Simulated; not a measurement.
## Kick test of a cell of Zn3CdSe4

The cell was found from a proposed guess, not taken from experiment.

Method: DFT PBE, scalar-relativistic, plane waves, PAW. Settings: cutoff 420 eV, Γ-centred mesh 4×4×4 on the computed 16-atom cell, Gaussian smearing of 0.02 eV; no spin polarisation.

The cell below (16 atoms, space group Pmn2_1 (No. 31)) is relaxed within its symmetry.

```
CELL_PARAMETERS angstrom
8.25842 0.00000 0.00000
0.00000 7.14700 0.00000
0.00000 0.00000 6.77319
ATOMIC_POSITIONS crystal
Zn 0.75100 0.66432 0.50078
Zn 0.24900 0.66432 0.50078
Zn 0.00000 0.17266 0.50198
Zn 0.25100 0.33568 0.00078
Zn 0.74900 0.33568 0.00078
Zn 0.50000 0.82734 0.00198
Cd 0.50000 0.16448 0.50271
Cd 0.00000 0.83552 0.00271
Se 0.23806 0.34081 0.36823
Se 0.00000 0.83817 0.39799
Se 0.50000 0.81298 0.36931
Se 0.76194 0.34081 0.36823
Se 0.50000 0.16183 0.89799
Se 0.00000 0.18702 0.86931
Se 0.73806 0.65919 0.86823
Se 0.26194 0.65919 0.86823
```

For the test it was strained at random (σ = 1.5 % a component), the atoms were moved at random (σ = 0.05 Å), and all was relaxed again on a coarse 2×2×2 mesh (in the run’s order of axes) with 0.10 eV smearing, with no symmetry imposed.

Task: Is the structure stable against such a distortion?

Result: It returns, within 1 meV/atom of the unmoved cell on that mesh and with the same symmetry when read at 0.1 Å. No instability shows in this cell; modes of other wave vectors, which need another repeat, aren't tested.

Wall times with 16 atoms in the input, where recorded: PBE single point, 16 s; PBE cell relaxation (2 runs), 1.8 to 6.6 min each. They ran on one thread of Intel Xeon 6975P-C (Granite Rapids). Launch command: `dft run input.yaml --threads 1 --pin off --max-ram 2560MiB --backend cpu --events-out ev --progress --plain --runs-dir out`. The times give a sense of scale, and aren't a controlled comparison. The hosts were shared, and the program was a development build.
